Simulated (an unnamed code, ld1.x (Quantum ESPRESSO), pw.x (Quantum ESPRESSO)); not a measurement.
# From atom to crystal: PAW potential for silicon

| Quantity | Value |
| --- | --- |
| Element | silicon |
| Generator | ld1.x (Quantum ESPRESSO) 7.5 |
| Type | PAW |
| Functional | PBE |
| Relativity | scalar-relativistic |
| Frozen core | [Ne] |
| Valence charge | 4 |
| Reference configuration | 3s1.75 3p2.25 |
| Partial waves | 3s (bound): rcut 1.85, rcutus 2.05 bohr; 3s channel at -0.5 Ry: rcut 1.85, rcutus 2.05 bohr; 3p (bound): rcut 1.60, rcutus 1.85 bohr; 3p channel at 0.4 Ry: rcut 1.60, rcutus 1.85 bohr; 3d channel at -0.05 Ry: rcut 1.95, rcutus 2.25 bohr; 3d channel at 1.3 Ry: rcut 1.95, rcutus 2.25 bohr |
| Local potential | all-electron potential smoothed inside 1.55 bohr (lloc = -1) |
| Core correction | Bessel-smoothed model core inside 2.18 bohr |
| Augmentation charge | PSQ, radius 1.60 bohr |

Atomic tests: cutoffs needed: 6 Ry and 12 Ry (the cutoffs (Ry, on a coarse ladder) from which the occupation-weighted sum of valence levels, in a spherical-Bessel basis at the reference potential, stays within 10 and 1 mRy of its value at 400 Ry); ghost test: no extra level below or beside the all-electron valence levels (s, p, d, f tested) (spherical-Bessel basis up to 400 Ry, 20 bohr box); largest excitation error: -51 meV (all-electron minus pseudo) for 3s1 3p0, out of 7 test configurations.

Crystal test: fcc Si in pw.x 7.5, no spin, 15³ k-points, Fermi–Dirac smearing 0.01 Ry, cutoffs 40/320 Ry. The reference is all-electron LAPW (unnamed code) with the same functional, mesh and smearing; V0 and B0 come from Birch–Murnaghan fits to the pressures at five volumes. Errors are pseudo minus all-electron; Δ is the rms difference of the E(V) curves that follow from these fits, minima aligned, over ±6 % about the mean V0. Mesh and smearing are coarse, so the numbers serve the comparison and aren't converged zero-temperature values; the lattice is a test structure that the element need not adopt.

```
V (Å³/atom)  P all-electron (GPa)  P pseudo (GPa)
     13.704                  5.12            5.21
     14.064                  2.56            2.65
     14.425                  0.32            0.40
     14.786                 -1.65           -1.58
     15.146                 -3.38           -3.33
```

All-electron: a0 = 3.869 Å (V0 = 14.48 Å³/atom), B0 = 82.7 GPa.

Pseudopotential: mean pressure error (GPa): +0.07; a0 (Å): 3.870; a0 error (%): +0.03; B0 error (%): +0.0; Δ (meV/atom): 0.2.

**Question.** At the middle volume, how do free energy and pressure move when the wave cutoff is lowered (ecutrho held at 320 Ry)?

**Answer.**

```tsv
cutoff (Ry)	shift of F (meV/atom)	shift of P (GPa)
18	+5.3	-0.14
24	+1.4	-0.02
32	+0.3	-0.00
```

The run at the middle volume (120 k-points, 6 iterations) took about 6.6 s on one core of a shared host (Neoverse-V2, 32 threads, 247 GiB, load 43).
